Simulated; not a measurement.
# Notes on a calculation: LuBi in the NiAs-type structure

The computed numbers are results of PBEsol, scalar-relativistic (no spin polarisation) in a plane-wave PAW code at 420 eV, 8×8×6 k-mesh, Gaussian smearing of 0.05 eV. The datasets are the program's generated set soft_2.

This is a trial structure: such lanthanide and actinide compounds mostly take the rock-salt structure.

The start:

```yaml
crystal:
  lattice:
    - [4.61336, 0.00000, 0.00000]
    - [-2.30668, 3.99528, 0.00000]
    - [0.00000, 0.00000, 6.42989]
  atoms:
    - { symbol: Lu, position: [0.00000, 0.00000, 0.00000] }
    - { symbol: Lu, position: [0.00000, 0.00000, 0.50000] }
    - { symbol: Bi, position: [0.33333, 0.66667, 0.25000] }
    - { symbol: Bi, position: [0.66667, 0.33333, 0.75000] }
```

The runs in order:

```
run   level  k-mesh                    kind  V (Å³/atom)  P (GPa)  E − E(final) (meV/atom)  gap on the mesh (eV)
  1  PBEsol   8×8×6  cell and atoms relaxed        29.51      0.0                      0.0                 metal
```

Cell and atoms are those of this level's equilibrium.

The final structure (symmetry read at 0.01 Å). The structure is hexagonal, space group P6_3/mmc (No. 194). The conventional cell has a = 4.333 Å, b = 4.333 Å, c = 7.259 Å, α = 90.00°, β = 90.00°, γ = 120.00°. Around Lu (site symmetry -3m) lie 6 Bi at 3.09 Å. Bi (site symmetry -6m2) is surrounded by 6 Lu at 3.09 Å. (Shells end 15 % past the nearest neighbour.)

- At the final geometry the gap, band path included, is zero (metallic).
- The equation of state gives B0 = 60 GPa and B0′ = 4.9.
- Against the elements' standard states, run alike and uncorrected, the formation energy is -0.74 eV/atom.
- The runs in the table took roughly 6 core-minutes.

**What lies behind the numbers.**

Formal charges Lu³⁺, Bi³⁻ balance and leave closed shells on every ion, yet the run finds no gap: the anions' valence bands overlap the cations' empty bands by 1.4 eV on the mesh. A better functional would shrink the overlap, but with one this large it would likely leave a semimetal or metal.

Spin–orbit coupling, which matters for such heavy elements, is left out.
